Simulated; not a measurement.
Theory: DFT PBE, scalar-relativistic, plane waves, PAW. Settings: cutoff 420 eV, Γ-centred meshes spaced at most about 0.3 Å⁻¹, and about 0.25 Å⁻¹ or finer for metals (2π included), Gaussian smearing. Spin is collinear in cells that carry moments; the others ran without spin or lost their moments.

These are static total energies at zero pressure.

Two relaxed structures of TaGe3Ru:

A. (parallel moments up to 0.5 μB)

```cif
data_structure
_symmetry_space_group_name_H-M 'P4/mmm'
_symmetry_Int_Tables_number 123
_cell_length_a 3.4826
_cell_length_b 3.4826
_cell_length_c 7.6786
_cell_angle_alpha 90.000
_cell_angle_beta 90.000
_cell_angle_gamma 90.000
_cell_volume 93.13
loop_
_atom_site_label
_atom_site_type_symbol
_atom_site_symmetry_multiplicity
_atom_site_Wyckoff_symbol
_atom_site_fract_x
_atom_site_fract_y
_atom_site_fract_z
_atom_site_occupancy
Ta1 Ta 1 d 0.50000 0.50000 0.50000 1
Ge1 Ge 2 g 0.00000 0.00000 0.83313 1
Ge2 Ge 1 b 0.00000 0.00000 0.50000 1
Ru1 Ru 1 c 0.50000 0.50000 0.00000 1
```

B. (no moments)

```cif
data_structure
_symmetry_space_group_name_H-M 'Pm-3m'
_symmetry_Int_Tables_number 221
_cell_length_a 4.6925
_cell_length_b 4.6925
_cell_length_c 4.6925
_cell_angle_alpha 90.000
_cell_angle_beta 90.000
_cell_angle_gamma 90.000
_cell_volume 103.33
loop_
_atom_site_label
_atom_site_type_symbol
_atom_site_symmetry_multiplicity
_atom_site_Wyckoff_symbol
_atom_site_fract_x
_atom_site_fract_y
_atom_site_fract_z
_atom_site_occupancy
Ta1 Ta 1 a 0.00000 0.00000 0.00000 1
Ge1 Ge 3 c 0.00000 0.50000 0.50000 1
Ru1 Ru 1 b 0.50000 0.50000 0.50000 1
```

Problem. Which would you expect to be lower, and how large is the difference?

Solution. A is lower, by 0.43 eV/atom. A has space group P4/mmm (No. 123), 18.6 Å³/atom and no gap on its mesh; B has the antiperovskite type, space group Pm-3m (No. 221), 20.7 Å³/atom and no gap. Counting Ge atoms around Ru and Ta (those within 1.25 times the shortest such distance or 1.15 times the sum of covalent radii), A has Ta 4, Ru 8 and B has Ta 12, Ru 6. A holds Ge–Ge chains (shortest 2.56 Å); in B the shortest Ge–Ge distance is 3.32 Å. Their magnetic states differ too, which can make part of the margin. The denser one is the lower, and pressure would at first widen the difference. Even the lower one lies +0.58 eV/atom against the reference forms of the elements (uncorrected), so neither is stable at this level. In A, Ta has 4 Ge at 2.46 Å; Ge on a site of symmetry 4mm has 2 Ge at 2.56 Å and 4 Ru at 2.78 Å; Ru has 8 Ge at 2.78 Å; 1 more site not described. In B, Ta is surrounded by 12 Ge at 3.32 Å; Ge has 2 Ru at 2.35 Å, 4 Ta at 3.32 Å and 8 Ge at 3.32 Å; Ru has 6 Ge at 2.35 Å. Both come from invented guesses. The lowest form computed isn't among them: it has space group P4mm (No. 99), 18.7 Å³/atom and lies 0.38 eV/atom below the best shown.

Spin–orbit coupling, which can matter for Ta, is left out. Another magnetic order may lie lower. Cells relaxed within their symmetry can be saddle points. Some candidate types were left out of the draw beforehand, so a known form may be missing.
